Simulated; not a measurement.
**Relaxing thallium (bcc)**

These are results of an electronic-structure code, DFT, LDA (PW92), plane waves (420 eV) with PAW, scalar-relativistic, not measurements. (PAW data from PBE, frozen cores regenerated.)

k-point mesh 12×12×12, Fermi-Dirac smearing 0.1 eV, no spin polarisation. Cell and atoms relax.

Starting structure:

```cif
data_structure
_symmetry_space_group_name_H-M 'P 1'
_symmetry_Int_Tables_number 1
_cell_length_a 3.3148
_cell_length_b 3.3148
_cell_length_c 3.3148
_cell_angle_alpha 109.471
_cell_angle_beta 109.471
_cell_angle_gamma 109.471
_cell_volume 28.04
loop_
_atom_site_label
_atom_site_type_symbol
_atom_site_fract_x
_atom_site_fract_y
_atom_site_fract_z
_atom_site_occupancy
Tl1 Tl 0.00000 0.00000 0.00000 1
```

Q: What cell does the relaxation end in?

A: Im-3m with a = 3.792 Å; 27.27 Å³ per atom against 28.04 at the start (-2.7 %).

Q: How much energy does the relaxation gain?

A: 2.6 meV per atom.

Path of the relaxation (the plane waves are chosen anew near the end, which can shift the energy a little):

```csv
step,E − E(final) (meV/atom),V (Å³/atom),P (GPa),max force (eV/Å)
0,2.64,28.037,-1.09,0.000
1,-0.12,27.377,-0.15,0.000
2,-0.19,27.273,0.01,0.000
3,0.00,27.273,0.01,0.000
```

The run behind this took 1.3 s of wall time on 2 threads of Intel Xeon 6975P-C (Granite Rapids). The host was shared, so the time is rough. The program was a development build.
